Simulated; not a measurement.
These are results of DFT PBE, scalar-relativistic, plane waves, PAW, not measurements. Settings: cutoff 420 eV, Γ-centred meshes spaced at most about 0.3 Å⁻¹, and about 0.25 Å⁻¹ or finer for metals (2π included), Gaussian smearing. Cells run with spin keep no moment; the others have no spin polarisation.

These are static total energies at zero pressure.

Compare these two cells of Nb3MoS8, each relaxed at this level.

A.

Space group P-3m1 (No. 164). a = 3.342 Å, b = 3.342 Å, c = 26.347 Å, α = 90.00°, β = 90.00°, γ = 120.00°
```tsv
atom	site	symmetry	x	y	z
Nb	2c	3m.	0.0000	0.0000	0.7524
Nb	1b	-3m.	0.0000	0.0000	0.5000
Mo	1a	-3m.	0.0000	0.0000	0.0000
S	2d	3m.	0.3333	0.6667	0.8115
S	2d	3m.	0.3333	0.6667	0.0571
S	2d	3m.	0.3333	0.6667	0.3066
S	2d	3m.	0.3333	0.6667	0.5591
```

B.

Space group P-3m1 (No. 164). a = 6.672 Å, b = 6.672 Å, c = 6.483 Å, α = 90.00°, β = 90.00°, γ = 120.00°
| atom | site | symmetry | x | y | z |
| --- | --- | --- | --- | --- | --- |
| Nb | 3e | .2/m. | 0.0000 | 0.5000 | 0.0000 |
| Mo | 1a | -3m. | 0.0000 | 0.0000 | 0.0000 |
| S | 6i | .m. | 0.1645 | 0.3291 | 0.2381 |
| S | 2d | 3m. | 0.6667 | 0.3333 | 0.2411 |

Task: Which arrangement of the elements on these sites is preferred, and by what margin?

Result: They are level within the accuracy (1 meV/atom apart, with B the lower in these runs). The two share one framework of sites and differ in which element sits where. A has space group P-3m1 (No. 164), 21.2 Å³/atom and no gap on its mesh; B has space group P-3m1 (No. 164), 20.8 Å³/atom and no gap. Counting S atoms around Mo and Nb (those within 1.25 times the shortest such distance or 1.15 times the sum of covalent radii, 1.27 where that leaves under three), A and B both have Nb 6, Mo 6. In A, Nb on a site of symmetry 3m is surrounded by 6 S at 2.48 Å; Mo is surrounded by 6 S at 2.45 Å; S on its first site is surrounded by 3 Nb at 2.48 Å; 4 more sites not described. In B, Nb has 6 S at 2.48 Å, 2 Mo at 3.34 Å and 4 Nb at 3.34 Å; Mo has 6 S at 2.45 Å and 6 Nb at 3.34 Å; S on a site of symmetry m is surrounded by 1 Mo at 2.45 Å and 2 Nb at 2.48 Å; 1 more site not described. Both come from invented guesses. Shaken at random and relaxed again, A came back. The lowest form computed isn't among them: it has Nb and Mo ordered on 2H molybdenite sites, space group P-6m2 (No. 187), 21.8 Å³/atom and lies 89 meV/atom below the best shown.

The k mesh leaves some 4 meV/atom of noise in the energy of each metallic cell. No dispersion correction is applied, so the spacing and binding between layers, chains or molecules are poorly described (P-3m1 at 21.2 Å³/atom, P-3m1 at 20.8 Å³/atom), and this can change margins and order among such cells. In P-3m1 at 21.2 Å³/atom an odd number of electrons in the primitive cell allows no gap without spin; a larger cell or a magnetic state could open one.
